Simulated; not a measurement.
A relaxation computed with an electronic-structure code, from input to last step.

```yaml
crystal:
  lattice:
    - [4.5005128662, 0.0, 0.0]
    - [0.0, 4.5005128662, 0.0]
    - [0.0, 0.0, 4.5005128662]
  atoms:
    - { symbol: Tl, position: [0.0, 0.0, 0.0] }
    - { symbol: Re, position: [0.5, 0.0, 0.0] }
    - { symbol: Re, position: [0.0, 0.5, 0.0] }
    - { symbol: Re, position: [0.0, 0.0, 0.5] }
basis:
  ecutwfc: 420
kpoints:
  mp_grid: { grid: [4, 4, 4] }
hamiltonian:
  xc: pbe
scf:
  occupations: { method: gaussian, width: 0.1 }
  lower_state_search: "off"
output:
  forces: true
  stress: true
  eigenvalues: true
relax:
  adjacent_minimum: "off"
  f_tol: 0.04
  max_steps: 70
  cell: { stress_tol: 0.4 }
```

```bash
dft run input.yaml --threads 1 --pin off --max-ram 2560MiB --backend cpu --events-out ev --progress --plain --runs-dir out
```

The calculation used an electronic-structure code, DFT PBE, scalar-relativistic, plane waves, PAW.

Of 8 frames 7 are shown, positions in Å and forces in eV/Å; the SCF threshold varies from step to step. Steps run on the plane waves of an earlier cell, with a Pulay correction in the pressure. The basis is chosen afresh for the last frame, the zero of the energies, and at times for earlier ones too; energy and pressure step there, also at an unchanged geometry. Here that happened at step 6 (-13 meV/atom, 0.6 GPa); the frames before carry an error of that size.

```xyz
4
Lattice="4.5005 0.0000 0.0000 0.0000 4.5005 0.0000 0.0000 0.0000 4.5005" Properties=species:S:1:pos:R:3:forces:R:3 pbc="T T T" step=1 free_energy_over_end_meV_per_atom=1115.73 pressure_GPa=56.10
Tl    0.0000    0.0000    0.0000    0.0000    0.0000    0.0000
Re    2.2503    0.0000    0.0000    0.0000    0.0000    0.0000
Re    0.0000    2.2503    0.0000    0.0000    0.0000    0.0000
Re    0.0000    0.0000    2.2503    0.0000    0.0000    0.0000
4
Lattice="4.7199 0.0000 0.0000 0.0000 4.7199 0.0000 0.0000 0.0000 4.7199" Properties=species:S:1:pos:R:3:forces:R:3 pbc="T T T" step=2 free_energy_over_end_meV_per_atom=304.09 pressure_GPa=22.26
Tl    0.0000    0.0000    0.0000    0.0000    0.0000    0.0000
Re    2.3600    0.0000    0.0000    0.0000    0.0000    0.0000
Re    0.0000    2.3600    0.0000    0.0000    0.0000    0.0000
Re    0.0000    0.0000    2.3600    0.0000    0.0000    0.0000
4
Lattice="4.8898 0.0000 0.0000 0.0000 4.8898 0.0000 0.0000 0.0000 4.8898" Properties=species:S:1:pos:R:3:forces:R:3 pbc="T T T" step=3 free_energy_over_end_meV_per_atom=51.69 pressure_GPa=6.78
Tl    0.0000    0.0000    0.0000    0.0000    0.0000    0.0000
Re    2.4449    0.0000    0.0000    0.0000    0.0000    0.0000
Re    0.0000    2.4449    0.0000    0.0000    0.0000    0.0000
Re    0.0000    0.0000    2.4449    0.0000    0.0000    0.0000
4
Lattice="4.9723 0.0000 0.0000 0.0000 4.9723 0.0000 0.0000 0.0000 4.9723" Properties=species:S:1:pos:R:3:forces:R:3 pbc="T T T" step=4 free_energy_over_end_meV_per_atom=15.02 pressure_GPa=1.44
Tl    0.0000    0.0000    0.0000    0.0000    0.0000    0.0000
Re    2.4862    0.0000    0.0000    0.0000    0.0000    0.0000
Re    0.0000    2.4862    0.0000    0.0000    0.0000    0.0000
Re    0.0000    0.0000    2.4862    0.0000    0.0000    0.0000
4
Lattice="4.9983 0.0000 0.0000 0.0000 4.9983 0.0000 0.0000 0.0000 4.9983" Properties=species:S:1:pos:R:3:forces:R:3 pbc="T T T" step=5 free_energy_over_end_meV_per_atom=13.18 pressure_GPa=-0.03
Tl    0.0000    0.0000    0.0000    0.0000    0.0000    0.0000
Re    2.4992    0.0000    0.0000    0.0000    0.0000    0.0000
Re    0.0000    2.4992    0.0000    0.0000    0.0000    0.0000
Re    0.0000    0.0000    2.4992    0.0000    0.0000    0.0000
4
Lattice="4.9983 0.0000 0.0000 0.0000 4.9983 0.0000 0.0000 0.0000 4.9983" Properties=species:S:1:pos:R:3:forces:R:3 pbc="T T T" step=6 free_energy_over_end_meV_per_atom=0.43 pressure_GPa=0.60
Tl    0.0000    0.0000    0.0000    0.0000    0.0000    0.0000
Re    2.4992    0.0000    0.0000    0.0000    0.0000    0.0000
Re    0.0000    2.4992    0.0000    0.0000    0.0000    0.0000
Re    0.0000    0.0000    2.4992    0.0000    0.0000    0.0000
4
Lattice="5.0093 0.0000 0.0000 0.0000 5.0093 0.0000 0.0000 0.0000 5.0093" Properties=species:S:1:pos:R:3:forces:R:3 pbc="T T T" step=8 free_energy_over_end_meV_per_atom=0.00 pressure_GPa=0.06
Tl    0.0000    0.0000    0.0000    0.0000    0.0000    0.0000
Re    2.5046    0.0000    0.0000    0.0000    0.0000    0.0000
Re    0.0000    2.5046    0.0000    0.0000    0.0000    0.0000
Re    0.0000    0.0000    2.5046    0.0000    0.0000    0.0000
```

The start puts this composition into another compound's structure type, which needn't suit it. The cell swells from 22.8 to 31.4 Å³ an atom, so the end can be far from any stable crystal. At the end the space group is Pm-3m (tolerance 0.05 Å).

The run took 11 s on 1 thread of Intel(R) Xeon(R) 6975P-C (Granite Rapids), with other jobs on the host, peak memory 0.45 GiB.

The k mesh is coarse. Spin–orbit coupling is left out, which can shift energies with elements as heavy as these.